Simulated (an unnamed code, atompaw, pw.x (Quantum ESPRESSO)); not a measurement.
## oxygen (O): does the PAW (atompaw) potential hold in the solid?

oxygen, PAW, made with atompaw 4.2.0.5 (LDA (PW92), scalar-relativistic). Core [He], reference 2s1.5 2p4.5. Waves: 2s (bound): rc 1.90 bohr; 2s channel at -1.2 Ry: rc 1.90 bohr; 2p (bound): rc 1.90 bohr; 2p channel at -0.4 Ry: rc 1.90 bohr; 3d channel at 0.35 Ry: rc 1.90 bohr; 3d channel at 2.15 Ry: rc 1.85 bohr. Local part: bessel scheme, radius 1.40 bohr. Core correction: smooth core density matched at 1.65 bohr. Augmentation charge: gaussian compensation charge, radius 1.45 bohr; PAW radius 1.90 bohr; waves and projectors: custom polynom vanderbiltortho.

Atomic tests: cutoffs needed: 21 Ry and 35 Ry (the cutoffs (Ry, on a coarse ladder) from which the occupation-weighted sum of valence levels, in a spherical-Bessel basis at the reference potential, stays within 10 and 1 mRy of its value at 400 Ry); ghost test: no extra level below or beside the all-electron valence levels (s, p, d, f tested) (spherical-Bessel basis up to 400 Ry, 20 bohr box); lowest eigenvalue of the overlap operator: 0.94 (p channel).

Crystal test: fcc O in pw.x 7.5, no spin, 18³ k-points, Fermi–Dirac smearing 0.01 Ry, cutoffs 45/450 Ry. The reference is all-electron LAPW (unnamed code) with the same functional, mesh and smearing; V0 and B0 come from Birch–Murnaghan fits to the pressures at five volumes. Errors are pseudo minus all-electron; Δ is the rms difference of the E(V) curves that follow from these fits, minima aligned, over ±6 % about the mean V0. Mesh and smearing are coarse, so the numbers serve the comparison and aren't converged zero-temperature values; the lattice is a test structure that the element need not adopt. Spin polarisation is left out.

| V (Å³/atom) | P all-electron (GPa) | P pseudo (GPa) |
| --- | --- | --- |
| 6.852 | 11.85 | 12.18 |
| 7.033 | 5.78 | 6.07 |
| 7.213 | 0.50 | 0.75 |
| 7.393 | -4.09 | -3.87 |
| 7.574 | -8.08 | -7.89 |

All-electron: a0 = 3.070 Å (V0 = 7.23 Å³/atom), B0 = 194.3 GPa.

Pseudopotential: mean pressure error (GPa): +0.25; a0 (Å): 3.071; a0 error (%): +0.04; B0 error (%): +0.1; Δ (meV/atom): 0.4.

Question: At the middle volume, how do free energy and pressure move when the wave cutoff is lowered (ecutrho held at 450 Ry)?

Answer:

| cutoff (Ry) | shift of F (meV/atom) | shift of P (GPa) |
| --- | --- | --- |
| 20 | +47.9 | -4.45 |
| 27 | +26.6 | -0.89 |
| 36 | +4.0 | -0.64 |

The run at the middle volume (195 k-points, 7 iterations) took about 5.1 s on one core of a shared host (Intel(R) Xeon(R) 6975P-C, 192 threads, 1512 GiB, load 97).
